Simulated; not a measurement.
Structure optimisation: rhodium, simple cubic

All numbers below come from DFT, PBEsol, plane waves (420 eV) with PAW, scalar-relativistic. The PAW files were generated under PBE, with cores re-solved for the functional.

k-point mesh 13×13×13, Fermi-Dirac smearing 0.1 eV, no spin polarisation. Cell and atoms relax.

Starting structure:

```xyz
1
Lattice="2.4581 0.0000 0.0000 0.0000 2.4581 0.0000 0.0000 0.0000 2.4581" Properties=species:S:1:pos:R:3 pbc="T T T"
Rh    0.0000    0.0000    0.0000
```

Problem. What cell does the relaxation end in?

Solution. Pm-3m with a = 2.501 Å; 15.64 Å³ per atom against 14.85 at the start (5.3 %).

Problem. How much energy does the relaxation gain?

Solution. 29.1 meV per atom.

Run time: the PBEsol relaxation behind this needed 2.5 s of wall time on 2 threads of Arm Neoverse V2. The host was shared, and the program was a development build.
